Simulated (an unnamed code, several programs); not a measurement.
An ordered 8-atom cell of AlGa3N4 on the zincblende lattice (P-43m), relaxed with r2SCAN in the unnamed code (plane waves, PAW): it is cubic, P-43m (No. 215); conventional cell a = 4.465 Å, 11.13 Å³ an atom. Al is surrounded by 4 N at 1.89 Å; N is surrounded by 1 Al at 1.89 Å and 3 Ga at 1.95 Å; Ga is surrounded by 4 N at 1.95 Å. The cell was then scaled with its shape and fractional coordinates held, which makes it stiffer than a relaxed compression. Spin-unpolarised throughout. Whether this structure exists isn't addressed.

```
V (Å³/atom)  E (meV/atom)
     10.463         27.82
     10.796          6.58
     11.130          0.00
     11.798         22.66
```

**Question.** Pass a cubic E = c₀ + c₁u + c₂u² + c₃u³, with u = V − 11.047 Å³, through these points.

**Answer.** c₀ = 0.37, c₁ = -9.325, c₂ = 59.008, c₃ = -9.4202 (meV and Å³).

**Question.** Where is the minimum, and what bulk modulus follows?

**Answer.** dE/du = 0 at u = +0.081, so V₀ = 11.13 Å³. B = V₀ d²E/dV² = 11.13 × (2c₂ + 6c₃u) = 11.13 × 113.461 = 1263 meV/Å³, and 1 meV/Å³ is 0.16022 GPa: 202 GPa. A third-order Birch-Murnaghan fit to all five points gives 11.13 Å³ and 200 GPa.

**Question.** Predict the energy and the pressure at the withheld volume, 11.464 Å³.

**Answer.** With u = +0.417: E ≈ 6.06 meV and P = −dE/dV ≈ -5.60 GPa. The run gives 5.96 meV and, from its stress, -5.57 GPa.

Cost: 5 of the runs behind this (r2SCAN single point; inputs of 8 atoms) needed 5.3 to 7 s of wall time each (median 7 s), on 2 threads of Arm Neoverse V2. Launch command: `dft run input.yaml --threads 2 --pin off --max-ram 3686MiB --backend cpu --events-out ev --progress --plain --runs-dir out`. The hosts were shared with other jobs. The unnamed code was a development build.
